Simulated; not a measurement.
# The honeycomb GaN monolayer between two gates

Wanted: Fermi level and gate voltage of the honeycomb GaN monolayer as it is charged.

Program: an electronic-structure code. Level of theory: plane-wave DFT, PBE-D3(BJ), built-in PAW. Results are calculated unless marked as measured.

**1. Starting point**

The cell holds 2 atoms: 1 N and 1 Ga. Its edges and angles: a = 3.210 Å, b = 3.210 Å, c = 31.000 Å, α = 90.0°, β = 90.0°, γ = 120.0°. Vacuum lies along c.

Coordinates:

```
N Ga
1.0
     3.21000    0.00000    0.00000
    -1.60500    2.77994    0.00000
     0.00000    0.00000   31.00000
N Ga
1 1
Cartesian
  1.6050 0.9266 15.5000
  0.0000 1.8533 15.5000
```

**2. Relaxation**

The starting cell is a guess, so the in-plane lattice and the atoms are relaxed first, with the slab cut off from its images along the normal.

input.yaml reads:

```yaml
crystal:
  lattice:
    - [3.21, 0.0, 0.0]
    - [-1.605, 2.7799415461, 0.0]
    - [0.0, 0.0, 31.0]
  atoms:
    - { symbol: "N", position: [0.6666666667, 0.3333333333, 0.5] }
    - { symbol: Ga, position: [0.3333333333, 0.6666666667, 0.5] }
  periodic: [true, true, false]
kpoints:
  mp_grid: { grid: [12, 12, 1] }
hamiltonian:
  xc: pbe
  dispersion: d3bj
scf:
  occupations: { method: fermi_dirac, width: 0.05 }
  convergence: { dr2_threshold: 1.0e-09 }
relax:
  f_tol: 0.004
  max_steps: 90
  cell: {}
output:
  write_potential: true
  write_density: true
  volumetric_format: npy
```

Command:

```console
$ dft run input.yaml --threads 4 --pin off --max-ram 16384MiB --backend cpu --events-out ev --progress --plain --runs-dir out
```

Numbers of over 12 decimals in the logs are rounded to 6 here.

Log:

```text
Warning: relax.cell: scf.convergence.dr2_threshold = 1e-9 eV is looser than the 2e-10 eV advised for a relaxation that steers and ends on the stress (1e-10 eV for each atom of the cell: 2). What an SCF threshold leaves in a stress goes as its square root, and in the free energy as the threshold itself, and one threshold admits the most on a small cell: [figures from the program's tests cut] Set scf.convergence.dr2_threshold to 2e-10 eV or tighter. The threshold is an SCF's pass mark: one that does not reach it within its budget of iterations ends unconverged, or closes short of it on a stop that the run arms, and scf.convergence.dr2_threshold's page says what that costs each kind of run
Engine: dft, x86_64-unknown-linux-gnu
Pseudopotentials: kind: paw
Pseudopotential: N, paw, valence charge 5, recommended cutoff 420 eV (normal), N.paw
Pseudopotential: Ga, paw, valence charge 13, recommended cutoff 420 eV (normal), Ga.paw
Functional definition: PBE
  parameter kappa = 0.804
  parameter beta = 0.066725
  exchange = pbe_x(kappa = kappa, mu = beta*pi^2/3)
  correlation = pbe_c(beta = beta)
Crystal: 2 atoms, lattice volume = 276.632 Å³
Basis set: ecut = 420 eV, 5479 PW (Γ), exchange–correlation on 48×48×432 points (8 copies of the dense FFT grid, shifted against one another)
Bands: 13, of which v1, the nominal top of the filled ones, is band 9 counted from 1 (8 counted from 0)
Symmetry: 12 space group operations
Space group: P-6m2 (ITA 187), of the structure as read, at distance tolerance 6.5e-5 Å
k-points: 19 of 144 (time reversal used)
Non-local potential: N, projectors of the file, l = 0: 2, l = 1: 2, l = 2: 1
Non-local potential: Ga, projectors of the file, l = 0: 2, l = 1: 2, l = 2: 3, l = 3: 1
PAW form: soft (Blöchl's): semilocal exchange-correlation on the pseudo side does not see the compensation charge
PAW one-centre angular grid: N, 110 points (default); XC on 64 Gauss nodes
PAW one-centre angular grid: Ga, 590 points (default); XC on 64 Gauss nodes
Initial density: superposition of atomic densities (neutral atoms: chi_scale 0, normalization atom), corrected by the library's trained network
Initial wavefunctions: pseudopotential atomic-orbital guess
Functional: x = pbe(κ = 0.804, μ = 0.219515), c = pbe(β = 0.066725)
SCF iter   1: F=—  HF=-4167.381975 eV  |F-HF|=—  |Δ(HF+E_count)|=         —  Δρ=1.55e-3  dr2=5.63e-3  ethr=1.77e-3  ⟨swp⟩=7.6  Hψ=1806  notcnv=0
preconditioner: auto → none  [insulator: Δε(μ)=2.102 eV  Ē_g=15.935 eV  σ=0.050 eV  W_gap=1.00  n_scr=16 (ndim 8)  ℏωp=9.5 eV  f_vac=0.857  D(μ)=0.00/eV (n_scr^D=0)  ε∞_Penn≈1.4]
SCF iter   2: F=—  HF=-4167.382894 eV  |F-HF|=—  |Δ(HF+E_count)|=   9.18e-4  Δρ=9.05e-4  dr2=2.17e-3  ethr=3.13e-5  ⟨swp⟩=3.3  Hψ=724  notcnv=0
SCF iter   3: F=—  HF=-4167.382743 eV  |F-HF|=—  |Δ(HF+E_count)|=   1.50e-4  Δρ=3.61e-4  dr2=2.08e-4  ethr=1.21e-5  ⟨swp⟩=2.3  Hψ=385  notcnv=0
SCF iter   4: F=—  HF=-4167.383032 eV  |F-HF|=—  |Δ(HF+E_count)|=   2.89e-4  Δρ=4.24e-5  dr2=3.72e-6  ethr=1.16e-6  ⟨swp⟩=2.6  Hψ=512  notcnv=0
SCF iter   5: F=—  HF=-4167.383047 eV  |F-HF|=—  |Δ(HF+E_count)|=   1.41e-5  Δρ=1.62e-5  dr2=4.63e-7  ethr=2.07e-8  ⟨swp⟩=3.2  Hψ=577  notcnv=0
SCF iter   6: F=—  HF=-4167.383052 eV  |F-HF|=—  |Δ(HF+E_count)|=   5.50e-6  Δρ=7.98e-6  dr2=7.56e-8  ethr=2.57e-9  ⟨swp⟩=2.5  Hψ=513  notcnv=0
SCF iter   7: F=—  HF=-4167.383052 eV  |F-HF|=—  |Δ(HF+E_count)|=   2.12e-7  Δρ=1.69e-6  dr2=4.22e-9  ethr=4.20e-10  ⟨swp⟩=2.6  Hψ=501  notcnv=0
SCF iter   8: F=-4167.383052 eV  HF=-4167.383052 eV  |F-HF|=2.21e-9  |Δ(HF+E_count)|=   2.90e-9  Δρ=2.42e-7  dr2=9.28e-11  ethr=5.56e-12  ⟨swp⟩=9.8  Hψ=1618  notcnv=0
SCF 1 converged in 8 iterations: F = -4167.383052 eV  dr2 = 9.28e-11
  greatest PAW one-centre occupation: 0.996 electrons in one spin orbital (limit 2), on the Ga atom at site 1 (counted from 0), in its partial waves of l = 2
relax step   1: F+E_penalty+E_count = -4167.38305226 eV  Δ(F+E_penalty+E_count) = +0.000e0 eV  max|allowed force component| = 3.331e-16 eV/Å  Δτ_max = 0.0000 Å  P = -0.204 N/m  Ω = 276.632 Å³  fix = [c, alpha, beta]  reactions: c -0.000 N/m  (8 SCF iters, accepted)
Crystal: 2 atoms, lattice volume = 276.357 Å³
Initial density: handed on by an earlier stage of this run
Initial wavefunctions: those handed on with the density
iter 1 solved again at ethr=1.93e-7 eV; its pass at ethr=3.10e-3 eV (dr2=3.48e-5 eV) is discarded
SCF iter   1: F=—  HF=-4167.383207 eV  |F-HF|=—  |Δ(HF+E_count)|=         —  Δρ=9.91e-5  dr2=3.53e-5  ethr=1.93e-7  ⟨swp⟩=2.5  Hψ=1531  notcnv=0
preconditioner: auto → none  [insulator: Δε(μ)=2.178 eV  Ē_g=16.033 eV  σ=0.050 eV  W_gap=1.00  n_scr=16 (ndim 8)  ℏωp=9.5 eV  f_vac=0.855  D(μ)=0.00/eV (n_scr^D=0)  ε∞_Penn≈1.3]
SCF iter   2: F=—  HF=-4167.383206 eV  |F-HF|=—  |Δ(HF+E_count)|=   1.36e-6  Δρ=7.89e-5  dr2=1.60e-5  ethr=1.93e-7  ⟨swp⟩=2.1  Hψ=433  notcnv=0
SCF iter   3: F=—  HF=-4167.383201 eV  |F-HF|=—  |Δ(HF+E_count)|=   4.56e-6  Δρ=1.33e-5  dr2=2.43e-7  ethr=8.88e-8  ⟨swp⟩=3.2  Hψ=396  notcnv=0
SCF iter   4: F=—  HF=-4167.383202 eV  |F-HF|=—  |Δ(HF+E_count)|=   9.32e-7  Δρ=3.65e-6  dr2=2.56e-8  ethr=1.35e-9  ⟨swp⟩=2.9  Hψ=509  notcnv=0
SCF iter   5: F=—  HF=-4167.383202 eV  |F-HF|=—  |Δ(HF+E_count)|=   1.32e-8  Δρ=7.17e-7  dr2=1.05e-9  ethr=1.42e-10  ⟨swp⟩=2.5  Hψ=475  notcnv=0
SCF iter   6: F=-4167.383202 eV  HF=-4167.383202 eV  |F-HF|=4.91e-11  |Δ(HF+E_count)|=  2.94e-10  Δρ=1.90e-7  dr2=1.09e-10  ethr=5.56e-12  ⟨swp⟩=9.5  Hψ=1545  notcnv=0
SCF 2 converged in 6 iterations: F = -4167.383202 eV  dr2 = 1.09e-10
relax step   2: F+E_penalty+E_count = -4167.38320203 eV  Δ(F+E_penalty+E_count) = -1.498e-4 eV  max|allowed force component| = 2.591e-16 eV/Å  Δτ_max = 0.0000 Å  P = -0.105 N/m  Ω = 276.357 Å³  energy of the carried Pulay correction = +6.400e-5 eV  fix = [c, alpha, beta]  reactions: c -0.000 N/m  (6 SCF iters, accepted)
Crystal: 2 atoms, lattice volume = 276.065 Å³
iter 1 solved again at ethr=2.19e-7 eV; its pass at ethr=3.10e-3 eV (dr2=3.94e-5 eV) is discarded
SCF iter   1: F=—  HF=-4167.383309 eV  |F-HF|=—  |Δ(HF+E_count)|=         —  Δρ=1.06e-4  dr2=4.01e-5  ethr=2.19e-7  ⟨swp⟩=2.6  Hψ=1537  notcnv=0
preconditioner: auto → none  [insulator: Δε(μ)=2.187 eV  Ē_g=16.037 eV  σ=0.050 eV  W_gap=1.00  n_scr=16 (ndim 8)  ℏωp=9.5 eV  f_vac=0.855  D(μ)=0.00/eV (n_scr^D=0)  ε∞_Penn≈1.3]
SCF iter   2: F=—  HF=-4167.383308 eV  |F-HF|=—  |Δ(HF+E_count)|=   9.90e-7  Δρ=8.40e-5  dr2=1.81e-5  ethr=2.19e-7  ⟨swp⟩=2.1  Hψ=427  notcnv=0
SCF iter   3: F=—  HF=-4167.383302 eV  |F-HF|=—  |Δ(HF+E_count)|=   5.93e-6  Δρ=1.42e-5  dr2=2.74e-7  ethr=1.01e-7  ⟨swp⟩=3.1  Hψ=410  notcnv=0
SCF iter   4: F=—  HF=-4167.383301 eV  |F-HF|=—  |Δ(HF+E_count)|=   1.30e-6  Δρ=3.79e-6  dr2=2.74e-8  ethr=1.52e-9  ⟨swp⟩=2.6  Hψ=482  notcnv=0
SCF iter   5: F=—  HF=-4167.383301 eV  |F-HF|=—  |Δ(HF+E_count)|=   1.45e-8  Δρ=7.16e-7  dr2=1.03e-9  ethr=1.52e-10  ⟨swp⟩=2.6  Hψ=484  notcnv=0
SCF iter   6: F=-4167.383301 eV  HF=-4167.383301 eV  |F-HF|=1.06e-10  |Δ(HF+E_count)|=  4.07e-10  Δρ=2.00e-7  dr2=1.19e-10  ethr=5.56e-12  ⟨swp⟩=9.3  Hψ=1552  notcnv=0
SCF 3 converged in 6 iterations: F = -4167.383301 eV  dr2 = 1.19e-10
relax step   3: F+E_penalty+E_count = -4167.38330092 eV  Δ(F+E_penalty+E_count) = -9.889e-5 eV  max|allowed force component| = 4.071e-16 eV/Å  Δτ_max = 0.0000 Å  P = +0.001 N/m  Ω = 276.065 Å³  energy of the carried Pulay correction = +1.321e-4 eV  fix = [c, alpha, beta]  reactions: c +0.000 N/m  (6 SCF iters, accepted)
Initial wavefunctions: pseudopotential atomic-orbital guess (no wavefunctions were taken with the density)
iter 1 solved again at ethr=3.91e-8 eV; its pass at ethr=3.10e-3 eV (dr2=7.05e-6 eV) is discarded
SCF iter   1: F=—  HF=-4167.383147 eV  |F-HF|=—  |Δ(HF+E_count)|=         —  Δρ=3.47e-6  dr2=5.00e-9  ethr=3.91e-8  ⟨swp⟩=5.5  Hψ=3001  notcnv=0
preconditioner: auto → none  [insulator: Δε(μ)=2.184 eV  Ē_g=16.033 eV  σ=0.050 eV  W_gap=1.00  n_scr=16 (ndim 8)  ℏωp=9.5 eV  f_vac=0.855  D(μ)=0.00/eV (n_scr^D=0)  ε∞_Penn≈1.3]
SCF iter   2: F=—  HF=-4167.383152 eV  |F-HF|=—  |Δ(HF+E_count)|=   4.57e-6  Δρ=1.82e-6  dr2=2.16e-9  ethr=2.78e-11  ⟨swp⟩=3.8  Hψ=589  notcnv=0
SCF iter   3: F=—  HF=-4167.383152 eV  |F-HF|=—  |Δ(HF+E_count)|=   4.38e-9  Δρ=8.22e-7  dr2=1.08e-9  ethr=5.56e-12  ⟨swp⟩=14.7  Hψ=2033  notcnv=0
SCF iter   4: F=-4167.383152 eV  HF=-4167.383152 eV  |F-HF|=2.36e-11  |Δ(HF+E_count)|=  2.96e-10  Δρ=1.65e-7  dr2=4.05e-11  ethr=5.56e-12  ⟨swp⟩=9.1  Hψ=1552  notcnv=0
SCF 4 converged in 4 iterations: F = -4167.383152 eV  dr2 = 4.05e-11
relax step   4: F+E_penalty+E_count = -4167.38315162 eV  Δ(F+E_penalty+E_count) = +1.493e-4 eV  max|allowed force component| = 4.071e-16 eV/Å  Δτ_max = 0.0000 Å  P = -0.002 N/m  Ω = 276.065 Å³  fix = [c, alpha, beta]  reactions: c -0.000 N/m  stress off target by 2.02e-3 N/m on what of the cell is left free  SCF on the basis re-selected at this cell (its energy is not comparable with the rows above)  (4 SCF iters)
basis re-selected at this cell: Δ(F+E_penalty+E_count) = +1.493e-4 eV, ΔP = -0.003 N/m vs the last step (what re-selecting the basis moved, of the pressure what is left beyond the Pulay correction that the steps carried, after the strain that the cell walked since its last selection, with what the two solves' SCF thresholds leave and, on support functions, any second-order correction that the steps lacked; it is no m [...]
WARN: The output density's exchange-correlation potential varies sharply where the density is thin. Do not read a vacuum level from v_tot or v_xc, or from such a field of the output density. On a cell that repeats whose density bears no net charge and no dipole along the vacuum's axis use v_es (v_loc + v_h of the components); under efield.dipole_correction with no amplitude use v_es + v_field, which holds any externa [...]
SCF converged after 4 iterations
Free energy (F): -4167.383152 eV
Harris-Foulkes:  -4167.383152 eV  (|F-HF|=2.36e-11)
Internal energy: -4167.383152 eV  (E = F + TS)
E sigma→0 (E₀):  -4167.383152 eV
Fermi energy:    -4.169701 eV
--- Per-component energies (eV) ---
  E_band       = -269.286384
  E_kinetic    = 244.681952
  E_local      = -25797.174410  (includes V_loc(G=0)·N_el)
  E_nonlocal   = 472.863598
  E_hartree    = 12688.392102
  E_xc         = -127.763460
  E_vxc        = -132.514718  (∫ρ·V_xc dr)
  E_paw        = -2118.346309  (= ΣΔE_a)
  E_vpaw       = -433.926842  (= ΣTr[D̂ρ^β])
  E_aug_tail   = -0.000041  (compensation charges beyond the density's cutoff)
  E_ewald      = 10470.140397
  E_disp       = -0.176979  (pairwise vdW)
  E_smearing   = -0.000000  (= −TS)
  E_closure    = -0.000000  (closes the sum)
  Σ components = -4167.383152   (vs F -4167.383152, Δ=0.00e0)
--- Forces (eV/Å), atoms counted from 1 ---
  atom   1  N      0.00000000    -0.00000000    -0.00000000
  atom   2  Ga     0.00000000     0.00000000     0.00000000
  max |Σ_I F_I| component: 1.60e-18 eV/Å
--- 2D stress c σ (N/m, compression-positive) ---
       -0.002021       0.000000       0.000000
        0.000000      -0.002021      -0.000000
        0.000000      -0.000000      -0.000000
  P = ½ c Tr σ = -0.0020 N/m
--- Band table (eV; the first three rows and the last of 19) ---
  k-point 0: bands = [... 5 lower, -17.7487, -7.8771, -5.5809, -5.5809, -3.1095, -0.5289 (-0.5291°), -0.1613, 0.2746]
  k-point 1: bands = [... 5 lower, -17.7115, -7.7670, -6.2055, -5.7233, -2.6531, -0.4325 (-0.4326°), 0.0089, 0.4004]
  k-point 2: bands = [... 5 lower, -17.5943, -7.4482, -7.4456, -6.0909, -1.8671, -0.1811 (-0.1812°), 0.4748, 0.7724]
  k-point 18: bands = [... 5 lower, -16.2122, -10.8471, -9.5523, -5.2934, -0.2088, 2.1251, 3.5927, 4.0704]
  ° read free of the cell's end (the report's vacuum.weakly_bound_levels)
--- Relaxed structure (3 steps of the walk, 3 accepted, 1 SCFs on fresh bases) ---
  F+E_penalty+E_count = -4167.38315162 eV   max|allowed force component| = 4.071e-16 eV/Å   (the final SCF, on the basis selected at the relaxed cell)
  cell:  # Å, volume = 276.0647 Å³
    - [3.206707, -1.82813935051529e-19, 0]
    - [-1.603353, 2.777089, 0]
    - [0, 0, 31.0]
  atoms:
    - { symbol: N, position: [0.666667, 0.333333, 0.5] }
    - { symbol: Ga, position: [0.333333, 0.666667, 0.5] }
```

It took 4.9 s on 4 threads of AMD EPYC 7R13 (Zen 3), shared host; peak memory 0.61 GiB; 18 s of CPU time.

Relaxation path:

| step | energy less that of the first step (eV) | largest force component (eV/Å) | volume (Å³) |
| --- | --- | --- | --- |
| 1 | 0.0000 | 0.0000 | 276.63 |
| 2 | -0.0001 | 0.0000 | 276.36 |
| 3 | -0.0002 | 0.0000 | 276.06 |
| 4* | -0.0001 | 0.0000 | 276.06 |

Relaxation steps marked * repeat the geometry before them on a plane-wave basis chosen anew for their cell, so energy and pressure can jump there.

Forces are held to the 12 operations that the run works with; a distortion that breaks them can't arise in this run.

| cell as run | before | after | change |
| --- | --- | --- | --- |
| a (Å) | 3.210 | 3.207 | -0.1 % |
| b (Å) | 3.210 | 3.207 | -0.1 % |

Final coordinates:

```cif
data_structure
_symmetry_space_group_name_H-M 'P 1'
_symmetry_Int_Tables_number 1
_cell_length_a 3.2067
_cell_length_b 3.2067
_cell_length_c 31.0000
_cell_angle_alpha 90.000
_cell_angle_beta 90.000
_cell_angle_gamma 120.000
_cell_volume 276.06
loop_
_atom_site_label
_atom_site_type_symbol
_atom_site_fract_x
_atom_site_fract_y
_atom_site_fract_z
_atom_site_occupancy
N1 N 0.66667 0.33333 0.50000 1
Ga2 Ga 0.33333 0.66667 0.50000 1
```

Numbers from this step:

| Property | Result |
| --- | --- |
| gap on the k-mesh | 2.184 eV |

The lattice constant a goes from 3.210 to 3.207 Å.

(Continued in part 2 of 4.)

[Logs are printed without paths, hosts, clocks, repeated set-up lines and the standing remarks that a program may print on its own settings, such as how far it seeks lower states.]

[Hosts, paths, dates, database ids (printed as entryN), source tags and the programs' standing remarks are cut or masked in the printed files.]

[Maps of the electrostatic potential energy from the program leave out the sawtooth potential of an applied field or a dipole correction, so their vacuum need not be flat; planar profiles and work functions include it.]
